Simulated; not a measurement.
An input:

```yaml
crystal:
  lattice:
    - [-1.5292143923, 1.5292143923, 1.5292143923]
    - [1.5292143923, -1.5292143923, 1.5292143923]
    - [1.5292143923, 1.5292143923, -1.5292143923]
  atoms:
    - { symbol: Zn, position: [0.0, 0.0, 0.0] }
hamiltonian:
  xc: pbesol
  pseudopotentials:
    kind: paw
    paw:
      Zn: "pseudopotentials/Zn.paw"
basis:
  ecutwfc: 420
  fft_grid_basis: typed
kpoints:
  mp_grid: { grid: [24, 24, 24], shift: [0, 0, 0] }
magnetization:
  spin_polarized: false
scf:
  occupations: { method: fermi_dirac, width: 0.1 }
output:
  write_density: true
  write_potential: true
  elf: true
  volumetric_format: npy
```

Output

```
Warning: the record states the generating functional pbe (its physics header spells it `PBE`), which answers neither for hamiltonian.xc's functional nor for the pbesol family's — results may be inconsistent (PPs are generated against a specific XC)
Engine: dft, aarch64-unknown-linux-gnu
Pseudopotentials: kind: paw
Pseudopotential: Zn, paw, valence charge 12, recommended cutoff 420 eV (normal) 
Functional definition: PBEsol
  exchange = pbesol_x
  correlation = pbesol_c
Crystal: 1 atoms, lattice volume = 14.304 Å³
Basis set: ecut = 420 eV, 321 PW (Γ)
Bands: 10, of which v1, the nominal top of the filled ones, is band 6 counted from 1 (5 counted from 0)
Symmetry: 48 space group operations
Space group: Im-3m (ITA 229), of the structure as read, at distance tolerance 2.4e-5 Å
k-points: 413 of 13824
Non-local potential: Zn, projectors of the file, l = 0: 2, l = 1: 2, l = 2: 3, l = 3: 1
PAW form: soft (Blöchl's): semilocal exchange-correlation on the pseudo side does not see the compensation charge
PAW frozen core: Zn, regenerated for the run's functional, and the local potential with it (the file was generated under x = pbe(κ = 0.804, μ = 0.2195149727645171), c = pbe(β = 0.06672455060314922))
PAW one-centre angular grid: Zn, 590 points (default); XC on 64 Gauss nodes
Initial density: superposition of atomic densities (neutral atoms: chi_scale 0, normalization atom), corrected by the library's trained network
Initial wavefunctions: pseudopotential atomic-orbital guess
Functional: x = pbesol(κ = 0.804, μ = 0.12345679012345678), c = pbesol(β = 0.046)
SCF iter   1: F=—  HF=-3280.816060 eV  |F-HF|=—  |Δ(HF+E_count)|=         —  Δρ=3.36e-3  dr2=7.91e-4  ethr=1.77e-3  ⟨swp⟩=4.7  Hψ=26565  notcnv=0
SCF iter   2: F=—  HF=-3280.815954 eV  |F-HF|=—  |Δ(HF+E_count)|=   1.05e-4  Δρ=1.60e-3  dr2=2.10e-4  ethr=6.59e-6  ⟨swp⟩=2.0  Hψ=9969  notcnv=0
SCF iter   3: F=—  HF=-3280.815825 eV  |F-HF|=—  |Δ(HF+E_count)|=   1.29e-4  Δρ=3.58e-4  dr2=5.08e-6  ethr=1.75e-6  ⟨swp⟩=2.0  Hψ=6437  notcnv=0
SCF iter   4: F=—  HF=-3280.815833 eV  |F-HF|=—  |Δ(HF+E_count)|=   7.72e-6  Δρ=8.58e-5  dr2=5.58e-7  ethr=4.23e-8  ⟨swp⟩=2.1  Hψ=6561  notcnv=0
iter 5 did not close the SCF: its close was put off for the readings that it lacked (scf_convergence_deferred on its scf_iter line)
SCF iter   5: F=-3280.815833 eV  HF=-3280.815833 eV  |F-HF|=1.34e-8  |Δ(HF+E_count)|=   1.92e-7  Δρ=1.13e-5  dr2=1.12e-8  ethr=4.65e-9  ⟨swp⟩=2.1  Hψ=6256  notcnv=0
SCF iter   6: F=-3280.815833 eV  HF=-3280.815833 eV  |F-HF|=9.60e-11  |Δ(HF+E_count)|=   3.78e-9  Δρ=1.25e-6  dr2=1.33e-10  ethr=9.30e-11  ⟨swp⟩=1.3  Hψ=12348  notcnv=0
SCF 1 converged in 6 iterations: F = -3280.815833 eV  dr2 = 1.33e-10
SCF converged after 6 iterations
Free energy (F): -3280.815833 eV
Harris-Foulkes:  -3280.815833 eV  (|F-HF|=9.60e-11)
Internal energy: -3280.805253 eV  (E = F + TS)
E sigma→0 (E₀):  -3280.810543 eV
Entropy (-TS):   -0.010580 eV (-10.580 meV/atom)
Fermi energy:    11.977132 eV
--- Per-component energies (eV) ---
  E_band       = 56.935054
  E_kinetic    = 131.697255
  E_local      = -1492.117065  (includes V_loc(G=0)·N_el)
  E_nonlocal   = 611.782930
  E_hartree    = 624.957462
  E_xc         = -136.621106
  E_vxc        = -53.689000  (∫ρ·V_xc dr)
  E_paw        = -1787.640701  (= ΣΔE_a)
  E_vpaw       = -390.653031  (= ΣTr[D̂ρ^β])
  E_aug_tail   = -0.000372  (compensation charges beyond the density's cutoff)
  E_ewald      = -1233.661011
  E_core_change = 0.797355  (= ΣΔE_core)
  E_smearing   = -0.010580  (= −TS)
  E_closure    = 0.000000  (closes the sum)
  Σ components = -3280.815833   (vs F -3280.815833, Δ=0.00e0)
--- Band table (eV; the first three rows and the last of 413) ---
  k-point 0: bands = ["0.9255", "3.9834", "3.9834", "3.9834", "4.5601", "4.5601", "32.1275", "32.1275", "32.1275", "32.8818"]
  k-point 1: bands = ["0.9835", "3.9774", "3.9846", "3.9983", "4.5542", "4.5605", "31.0134", "31.5636", "31.7721", "32.3938"]
  k-point 2: bands = ["1.1560", "3.9596", "3.9883", "4.0420", "4.5380", "4.5617", "28.8752", "30.5051", "30.8693", "31.6770"]
  k-point 412: bands = ["3.3284", "3.3284", "4.8518", "4.8518", "4.8518", "16.1791", "16.1791", "16.1791", "20.2794", "20.7317"]
```

The run behind this took 1.7 s on 2 threads (processor not recorded). The program was a development build.
